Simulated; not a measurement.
Na₅CoSO₂: input and output

Input file of the program:

```yaml
crystal:
  lattice:
    - [4.481354, 0.0, 0.0]
    - [-0.030303, 4.545259, 0.0]
    - [0.0, 0.0, 23.01352802]
  atoms:
    - { symbol: Na, position: [0.01267, 0.018044, 0.36934798] }
    - { symbol: S, position: [0.515275, 0.508069, 0.37440036] }
    - { symbol: Na, position: [0.492086, 0.096871, 0.62883639] }
    - { symbol: Na, position: [0.04044, 0.542835, 0.63065202] }
    - { symbol: Na, position: [0.530173, 0.996102, 0.45087439] }
    - { symbol: Na, position: [0.996394, 0.51518, 0.45142102] }
    - { symbol: Co, position: [0.021707, 0.008283, 0.54728358] }
    - { symbol: O, position: [0.978539, 0.036204, 0.6190949] }
    - { symbol: O, position: [0.993427, 0.031659, 0.46425201] }
kpoints:
  mp_grid: { grid: [4, 4, 1], shift: [0.5, 0.5, 0.0] }
magnetization:
  spin_polarized: false
scf:
  occupations: { method: fermi_dirac }
  lower_state_search: "off"
  max_iter: 200
hamiltonian:
  pseudopotentials: { kind: paw }
  xc: pbesol
  hubbard:
    projectors: all-electron-ortho-atomic
    sites: [{ species: Co, l: d, u: 2.59, j: 0.57 }]
efield:
  axis: 3
  dipole_correction: true
  amplitude: -0.045
basis:
  ecutwfc: 420
  fft_grid_basis: typed
output:
  forces: true
  stress: true
  eigenvalues: true
  populations: true
  elf: true
  write_potential: true
  volumetric_format: npy
  dos:
    e_range: [-12, 8]
    de: 0.05
    projected: { site_lists: { Co: [Co], Na: [Na], O: [O], S: [S] } }
    method: { smearing: { sigma: 0.1, scheme: gaussian } }
  write_potential_components: true
checkpoint:
  read: saved_state
```

The saved state is an earlier solution for the same cell, perhaps on another mesh. 

Parts of the output:

```
SCF iter   1: F=—  Δρ=6.62e-3  dr2=9.09e-2  p=0.228 e·Å  D=8.80e-2 V/Å  ΔV_dip=-2.03 eV  dr2_dipole=1.21e-3  V_vac-E_F(+/−)=2.41/5.35 eV
SCF iter   2: F=—  Δρ=1.41e-3  dr2=2.16e-2  p=0.238 e·Å  D=9.18e-2 V/Å  ΔV_dip=-2.11 eV  dr2_dipole=5.52e-3  V_vac-E_F(+/−)=2.56/5.58 eV  defer=4
SCF iter   3: F=—  Δρ=3.18e-3  dr2=8.41e-2  p=0.234 e·Å  D=9.03e-2 V/Å  ΔV_dip=-2.08 eV  dr2_dipole=4.56e-8  V_vac-E_F(+/−)=2.57/5.56 eV  defer=9  recentre
SCF iter   4: F=—  Δρ=1.61e-3  dr2=3.01e-2  p=0.234 e·Å  D=9.03e-2 V/Å  ΔV_dip=-2.08 eV  dr2_dipole=4.84e-4  V_vac-E_F(+/−)=2.59/5.57 eV  defer=9
SCF iter   5: F=—  Δρ=3.01e-3  dr2=4.77e-2  p=0.232 e·Å  D=8.94e-2 V/Å  ΔV_dip=-2.06 eV  dr2_dipole=6.06e-3  V_vac-E_F(+/−)=2.65/5.61 eV  defer=9
SCF iter   6: F=—  Δρ=3.06e-3  dr2=5.69e-2  p=0.232 e·Å  D=8.94e-2 V/Å  ΔV_dip=-2.06 eV  dr2_dipole=5.76e-3  V_vac-E_F(+/−)=2.65/5.61 eV  defer=9
SCF iter   7: F=—  Δρ=1.07e-3  dr2=7.23e-3  p=0.231 e·Å  D=8.91e-2 V/Å  ΔV_dip=-2.05 eV  dr2_dipole=1.20e-3  V_vac-E_F(+/−)=2.64/5.59 eV  defer=9
SCF iter   8: F=—  Δρ=2.06e-4  dr2=4.08e-4  p=0.230 e·Å  D=8.87e-2 V/Å  ΔV_dip=-2.04 eV  dr2_dipole=3.75e-5  V_vac-E_F(+/−)=2.64/5.59 eV  defer=9
SCF iter   9: F=—  Δρ=2.62e-4  dr2=4.88e-4  p=0.229 e·Å  D=8.85e-2 V/Å  ΔV_dip=-2.04 eV  dr2_dipole=5.17e-6  V_vac-E_F(+/−)=2.64/5.59 eV  defer=9
SCF iter  10: F=—  Δρ=1.39e-4  dr2=1.40e-4  p=0.229 e·Å  D=8.85e-2 V/Å  ΔV_dip=-2.04 eV  dr2_dipole=8.71e-6  V_vac-E_F(+/−)=2.65/5.59 eV  defer=9
…
SCF iter  14: F=—  Δρ=7.17e-5  dr2=2.25e-5  p=0.230 e·Å  D=8.86e-2 V/Å  ΔV_dip=-2.04 eV  dr2_dipole=4.08e-7  V_vac-E_F(+/−)=2.65/5.59 eV  defer=9
SCF iter  15: F=—  Δρ=2.61e-5  dr2=2.02e-6  p=0.230 e·Å  D=8.86e-2 V/Å  ΔV_dip=-2.04 eV  dr2_dipole=1.86e-7  V_vac-E_F(+/−)=2.65/5.59 eV  defer=9
SCF iter  16: F=—  Δρ=5.84e-5  dr2=1.91e-5  p=0.230 e·Å  D=8.86e-2 V/Å  ΔV_dip=-2.04 eV  dr2_dipole=9.22e-7  V_vac-E_F(+/−)=2.65/5.59 eV  defer=9  recentre
SCF iter  17: F=—  Δρ=1.45e-5  dr2=5.74e-7  p=0.230 e·Å  D=8.86e-2 V/Å  ΔV_dip=-2.04 eV  dr2_dipole=1.23e-8  V_vac-E_F(+/−)=2.65/5.59 eV  defer=9
SCF iter  18: F=—  Δρ=1.48e-5  dr2=5.34e-7  p=0.230 e·Å  D=8.86e-2 V/Å  ΔV_dip=-2.04 eV  dr2_dipole=2.98e-8  V_vac-E_F(+/−)=2.65/5.59 eV  defer=9
SCF iter  19: F=—  Δρ=1.32e-5  dr2=5.64e-7  p=0.230 e·Å  D=8.86e-2 V/Å  ΔV_dip=-2.04 eV  dr2_dipole=2.68e-8  V_vac-E_F(+/−)=2.65/5.59 eV  defer=9
SCF iter  20: F=—  Δρ=1.72e-5  dr2=1.46e-6  p=0.230 e·Å  D=8.86e-2 V/Å  ΔV_dip=-2.04 eV  dr2_dipole=4.70e-8  V_vac-E_F(+/−)=2.65/5.59 eV  defer=9  recentre
SCF iter  21: F=—  Δρ=8.49e-6  dr2=1.52e-7  p=0.230 e·Å  D=8.86e-2 V/Å  ΔV_dip=-2.04 eV  dr2_dipole=2.83e-9  V_vac-E_F(+/−)=2.65/5.59 eV  defer=9
SCF iter  22: F=—  Δρ=8.96e-6  dr2=3.37e-7  p=0.230 e·Å  D=8.86e-2 V/Å  ΔV_dip=-2.04 eV  dr2_dipole=4.44e-9  V_vac-E_F(+/−)=2.65/5.59 eV
SCF iter  23: F=-14478.1903 eV  Δρ=4.02e-6  dr2=2.15e-8  p=0.230 e·Å  D=8.86e-2 V/Å  ΔV_dip=-2.04 eV  dr2_dipole=1.89e-12  V_vac-E_F(+/−)=2.65/5.59 eV
Free energy (F): -14478.1903 eV
Harris-Foulkes:  -14478.1903 eV  (|F-HF|=5.19e-7)
Internal energy: -14477.8502 eV  (E = F + TS)
E sigma→0 (E₀):  -14478.0202 eV
Entropy (-TS):   -0.3401 eV (-37.788 meV/atom)
Fermi energy:    -1.1608 eV
Dipole field:    D = 0.0886 V/Å  (p = 0.2296 e·Å, saw-weighted, corrected)
Work function:   not extracted (applied field tilts the vacuum); planar V_es + V_field profile in the machine report
Levels:          The Fermi level and band energies are counted from a zero that moves with the ramp; work functions are not
--- Per-component energies (eV) ---
  E_band       = -1981.3529
  E_kinetic    = 1511.0630
  E_local      = -61118.3705  (includes V_loc(G=0)·N_el)
  E_nonlocal   = 1167.8085
  E_hartree    = 28975.3971
  E_xc         = -588.2246
  E_vxc        = -722.6653  (∫ρ·V_xc dr)
  E_hubbard    = 1.6939  (on-site DFT+U / exact-exchange correction)
  E_vhub       = -4.4709  (the Hubbard potential's part of the band-sum identity)
  E_paw        = -3641.0085  (= ΣΔE_a)
  E_vpaw       = -762.9915  (= ΣTr[D̂ρ^β])
  E_aug_tail   = 0.0048  (compensation charges beyond the density's cutoff)
  E_efield     = 0.0205  (sawtooth field / dipole correction)
  E_vefield    = -2.5232  (∫n·V_field dr)
  E_ewald      = 19213.1712
  E_core_change = 0.5944  (= ΣΔE_core)
  E_smearing   = -0.3401  (= −TS)
--- Forces (eV/Å), atoms counted from 1 ---
  atom   1  Na     0.0754     0.0345    -1.0233
  atom   2  S     -0.1090     0.0192     0.5727
  atom   3  Na     0.1384    -0.3248    -0.1860
  atom   4  Na    -0.3025     0.0572    -0.1977
  atom   5  Na    -0.9685     0.1060    -0.0457
  atom   6  Na     0.1964     0.1484     0.0055
  atom   7  Co    -0.4565     0.4667    -3.9949
  atom   8  O      0.2603     0.1339     1.4197
  atom   9  O      1.1659    -0.6412     3.4498
--- Stress (GPa, compression-positive) ---
        0.4768      -0.0018      -0.0949
       -0.0017      -0.0510       0.0570
       -0.0949       0.0570      -1.0162
  P = ⅓ Tr σ = -0.1968 GPa (-1.968 kbar)
--- Löwdin populations: 9 sites ---
  site symbol       q [e]
     0     Na      8.2729
     1      S      6.9843
     2     Na      8.4298
     3     Na      8.4530
     4     Na      8.3641
     5     Na      8.3674
     6     Co     16.6901
     7      O      6.9807
     8      O      7.0185
  spilling = 0.0055 (of n_electrons = 80.0000)
```

Origin: a slab in vacuum, so it need not be a known compound. Caveats: the exchange-correlation potential is rough where the density is thin; no spin polarisation, so a magnetic state may lie lower; the k mesh is coarse if the cell is a metal; atoms or cell far from equilibrium; stress is the mean over slab and vacuum.

The run behind this (9 atoms in its input) took 44 s on 2 threads (processor not recorded). The program was a development build.
